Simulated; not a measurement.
Method: DFT PBE, scalar-relativistic, plane waves, PAW. All cells share a 420 eV cutoff and Γ-centred k meshes spaced at most about 0.3 Å⁻¹ (about 0.25 or finer for metals, 2π included). No spin polarisation.

All energies are static (0 K, no zero-point motion).

Two relaxed structures of Al2Cl2F:

1.

```xyz
5
Lattice="2.1971 1.2685 5.8088 -2.1971 1.2685 5.8088 0.0000 -2.5370 5.8088" Properties=species:S:1:pos:R:3 pbc="T T T"
Al    0.0000    0.0000   15.5609
Al    0.0000    0.0000    1.8654
Cl    0.0000    0.0000    7.0492
Cl    0.0000    0.0000   10.3771
F     0.0000    0.0000    0.0000
```

2.

```xyz
5
Lattice="-1.9334 2.8005 4.2946 1.9334 -2.8005 4.2946 1.9334 2.8005 -4.2946" Properties=species:S:1:pos:R:3 pbc="T T T"
Al    1.9334    1.4307    0.0000
Al    0.0000    1.3699    4.2946
Cl    0.0000    2.8005    2.2186
Cl    1.9334    0.0000    2.0760
F     0.0000    0.0000    0.0000
```

Task: Which would you expect to be lower, and how large is the difference?

Result: Cell 1 is lower, by 149 meV/atom. Cell 1 has space group R-3m (No. 166), 19.4 Å³/atom and no gap on its mesh; cell 2 has space group Immm (No. 71), 18.6 Å³/atom and no gap. The shortest distance is 1.87 Å (Al–F) in cell 1 and 2.41 Å (Al–F) in cell 2. In cell 1, Al has 1 F at 1.87 Å and 3 Cl at 2.61 Å; around Cl lie 3 Al at 2.61 Å and 3 F at 2.82 Å; F is surrounded by 2 Al at 1.87 Å and 6 Cl at 2.82 Å. In cell 2, Al has 2 F at 2.41 Å, 2 Cl at 2.52 Å and 2 Al at 2.74–2.86 Å; around Cl lie 2 Al at 2.52 Å and 2 F at 2.84 Å; F is surrounded by 4 Al at 2.41 Å and 4 Cl at 2.84 Å. Both come from invented guesses.

No dispersion correction is applied, so the spacing and binding between layers, chains or molecules are poorly described (R-3m, Immm), and this can change margins and order among such cells. In R-3m, Immm an odd number of electrons in the primitive cell allows no gap without spin; a larger cell or a magnetic state could open one. A magnetic state wasn't ruled out in cells without spin, among them R-3m, Immm. Cells relaxed within their symmetry can be saddle points.
